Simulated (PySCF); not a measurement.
Molecule: F3C2H, in a box.

```xyz
6
Lattice="11.0000 0.0000 0.0000 0.0000 12.0000 0.0000 0.0000 0.0000 12.0000" Properties=species:S:1:pos:R:3 pbc="T T T"
F     4.6272    5.3132    7.3415
C     5.1599    6.2705    6.5832
C     5.8559    5.9675    5.5030
F     6.0911    4.7548    5.0743
F     6.3988    6.8758    4.7265
H     4.9887    7.2872    6.9030
```

Base run:

```yaml
Program: PySCF 2.14.0
Functional: PBE0
Dispersion: D3(BJ)
Potentials_or_basis: def2-svp (all-electron)
k_mesh: 1 × 1 × 1
Occupations: fixed
Spin: no spin polarisation
```

Its results: gap between the frontier levels 8.22 eV.

**Question.** After a change of settings the same cell gave: gap between the frontier levels 10.75 eV. Which change was it?
A. functional from PBE0 to PBE; dispersion from D3(BJ) to none
B. functional from PBE0 to PBE50; dispersion from D3(BJ) to none
C. functional from PBE0 to B97-D; dispersion from D3(BJ) to D3(OP)
D. functional from PBE0 to SCAN0; dispersion from D3(BJ) to none

**Answer.** B.

Caveats: this is a molecule in a periodic box at the Γ point, so its band gap is the HOMO-LUMO gap; the basis of atomic orbitals isn't converged, which shifts pressures, moduli and gaps.

Run times: 5 timed runs behind this (inputs of 6 atoms) needed 21 to 34 s of wall time each (median 23 s), on 2 threads of Intel Xeon at 2.5 GHz (Skylake/Cascade Lake). The hosts were shared with other jobs, which can slow a run.
